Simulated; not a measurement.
An input:

```yaml
crystal:
  lattice:
    - [0.0, 1.5663089242, 1.5663089242]
    - [1.5663089242, 0.0, 1.5663089242]
    - [1.5663089242, 1.5663089242, 0.0]
  atoms:
    - { symbol: C, position: [0.0, 0.0, 0.0] }
hamiltonian:
  xc: lda
  pseudopotentials:
    kind: paw
    paw:
      C: "pseudopotentials/C.paw"
basis:
  ecutwfc: 420
  fft_grid_basis: typed
kpoints:
  mp_grid: { grid: [20, 20, 20], shift: [0, 0, 0] }
magnetization:
  spin_polarized: false
scf:
  occupations: { method: fermi_dirac, width: 0.1 }
  lower_state_search: "off"
output:
  stress: true
```

Output

```
Warning: the record states the generating functional pbe (its physics header spells it `PBE`), which answers neither for hamiltonian.xc's functional nor for the lda family's — results may be inconsistent (PPs are generated against a specific XC)
Engine: dft, aarch64-unknown-linux-gnu
Pseudopotentials: kind: paw
Pseudopotential: C, paw, valence charge 4, recommended cutoff 420 eV (normal) 
Functional definition: SPW92
  exchange = slater_x
  correlation = pw_c
Crystal: 1 atoms, lattice volume = 7.685 Å³
Basis set: ecut = 420 eV, 169 PW (Γ)
Bands: 6, of which v1, the nominal top of the filled ones, is band 2 counted from 1 (1 counted from 0)
Symmetry: 48 space group operations
Space group: Fm-3m (ITA 225), of the structure as read, at distance tolerance 2.0e-5 Å
k-points: 256 of 8000
Non-local potential: C, projectors of the file, l = 0: 2, l = 1: 2, l = 2: 1
PAW form: soft (Blöchl's): semilocal exchange-correlation on the pseudo side does not see the compensation charge
PAW frozen core: C, regenerated for the run's functional, and the local potential with it (the file was generated under x = pbe(κ = 0.804, μ = 0.2195149727645171), c = pbe(β = 0.06672455060314922))
PAW one-centre angular grid: C, 110 points (default); XC on 64 Gauss nodes
Initial density: superposition of atomic densities (neutral atoms: chi_scale 0, normalization atom), corrected by the library's trained network
Initial wavefunctions: pseudopotential atomic-orbital guess
Functional: x = slater, c = lda
SCF iter   1: F=—  HF=-238.326261 eV  |F-HF|=—  |Δ(HF+E_count)|=         —  Δρ=2.38e-3  dr2=9.05e-5  ethr=1.77e-3  ⟨swp⟩=4.9  Hψ=11696  notcnv=0
SCF iter   2: F=—  HF=-238.326031 eV  |F-HF|=—  |Δ(HF+E_count)|=   2.30e-4  Δρ=1.50e-3  dr2=7.00e-5  ethr=2.26e-6  ⟨swp⟩=1.5  Hψ=3746  notcnv=0
SCF iter   3: F=—  HF=-238.326024 eV  |F-HF|=—  |Δ(HF+E_count)|=   6.77e-6  Δρ=4.78e-4  dr2=5.76e-6  ethr=1.75e-6  ⟨swp⟩=1.0  Hψ=1499  notcnv=0
SCF iter   4: F=—  HF=-238.326025 eV  |F-HF|=—  |Δ(HF+E_count)|=   3.59e-7  Δρ=8.01e-5  dr2=3.27e-7  ethr=1.44e-7  ⟨swp⟩=1.9  Hψ=1921  notcnv=0
iter 5 did not close the SCF: its close was put off for the readings that it lacked (scf_convergence_deferred on its scf_iter line)
SCF iter   5: F=-238.326025 eV  HF=-238.326025 eV  |F-HF|=4.59e-8  |Δ(HF+E_count)|=   1.11e-7  Δρ=3.88e-5  dr2=7.69e-8  ethr=8.17e-9  ⟨swp⟩=1.1  Hψ=1515  notcnv=0
SCF iter   6: F=-238.326025 eV  HF=-238.326025 eV  |F-HF|=4.98e-9  |Δ(HF+E_count)|=   3.06e-8  Δρ=1.28e-5  dr2=8.34e-9  ethr=1.92e-9  ⟨swp⟩=2.0  Hψ=4555  notcnv=0
SCF 1 converged in 6 iterations: F = -238.326025 eV  dr2 = 8.34e-9
SCF converged after 6 iterations
Free energy (F): -238.326025 eV
Harris-Foulkes:  -238.326025 eV  (|F-HF|=4.98e-9)
Internal energy: -238.312923 eV  (E = F + TS)
E sigma→0 (E₀):  -238.319474 eV
Entropy (-TS):   -0.013102 eV (-13.102 meV/atom)
Fermi energy:    9.369467 eV
--- Per-component energies (eV) ---
  E_band       = 10.240694
  E_kinetic    = 76.027177
  E_local      = -46.551515  (includes V_loc(G=0)·N_el)
  E_nonlocal   = 29.449132
  E_hartree    = 6.025524
  E_xc         = -45.428944
  E_vxc        = -56.280744  (∫ρ·V_xc dr)
  E_paw        = -89.295936  (= ΣΔE_a)
  E_vpaw       = -4.454023  (= ΣTr[D̂ρ^β])
  E_aug_tail   = 0.000001  (compensation charges beyond the density's cutoff)
  E_ewald      = -168.601193
  E_core_change = 0.062833  (= ΣΔE_core)
  E_smearing   = -0.013102  (= −TS)
  E_closure    = 0.000000  (closes the sum)
  Σ components = -238.326025   (vs F -238.326025, Δ=0.00e0)
--- Stress (GPa, compression-positive) ---
      -16.716942      -0.000000       0.000000
       -0.000000     -16.716942      -0.000000
        0.000000      -0.000000     -16.716942
  P = ⅓ Tr σ = -16.7169 GPa (-167.169 kbar)
```

Timing: the run behind this took 0.93 s of wall time on 2 threads of Arm Neoverse N1. The host was shared, so the time is rough. The program was a development build.
